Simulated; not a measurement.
Relaxed sheet of Hf₂NF₂ (a trial structure of the M2XT2 hcp type), cell area A = 8.240 Å²:

```
Hf N F
1.0
     3.08458    0.00000    0.00000
    -1.54229    2.67133    0.00000
     0.00000    0.00000   34.00000
Hf N F
2 1 2
Direct
  0.33333 0.66667 0.53986
  0.66667 0.33333 0.46014
  0.00000 0.00000 0.50000
  0.00000 0.00000 0.58164
  0.00000 0.00000 0.41836
```

Computed with an electronic-structure code, DFT PBE+D3(BJ), scalar-relativistic, plane waves, PAW. Plane waves to 420 eV, a k mesh through Γ of 15×15×1 on the computed 5-atom cell and Gaussian smearing (0.10 eV); no spin polarisation. No periodic images along c.

Under strain along x with y held, atoms relaxed, stress positive in compression; ΔE is the free energy at this smearing, of which the stress is the derivative:

```csv
strain (%),σxx (N/m),σyy (N/m),ΔE (meV/cell),thickness (Å)
-2,4.877,1.739,25.14,5.584
+2,-4.714,-1.016,24.69,5.519
```

(1) Which in-plane elastic constants follow from the stresses?

(2) Do the energies agree?

(3) The unstrained thickness between the outer atoms is 5.552 Å. How does it respond?

Spin polarisation was left out, and a magnetic state may lie lower.

Answers

(1) Central differences over Δε = 0.04 give C11 = 239.8 N/m from the stress along the strain and C12 = 68.9 N/m from the stress across it. The sheet is hexagonal, so C22 = C11: Poisson's ratio is C12/C11 = 0.29, Young's modulus (C11² − C12²)/C11 = 220 N/m and the shear modulus (C11 − C12)/2 = 85.5 N/m.

(2) The second difference [ΔE(−ε) + ΔE(+ε)]/(A·ε²) = (25.14 + 24.69) meV/(8.240 Å² × 0.0004) × 16.02 N/m per eV/Å² = 242.2 N/m should equal C11 = 239.8 N/m; they differ by 1.0 %, so the two routes agree. The stress in compression and in tension differ in size because of the third-order constants.

(3) d ln t/dε = (5.519 − 5.584)/(5.552 × 0.04) = -0.29: the sheet thins as it is stretched, as its bonds turn towards the plane.

Wall times with 5 atoms in the input, where recorded: PBE+D3(BJ) cell relaxation, 96 s; PBE+D3(BJ) relaxation (3 runs), 3.5 to 5.7 min each. They ran on one thread (processor not recorded). The times give a sense of scale, and aren't a controlled comparison. The program was a development build.
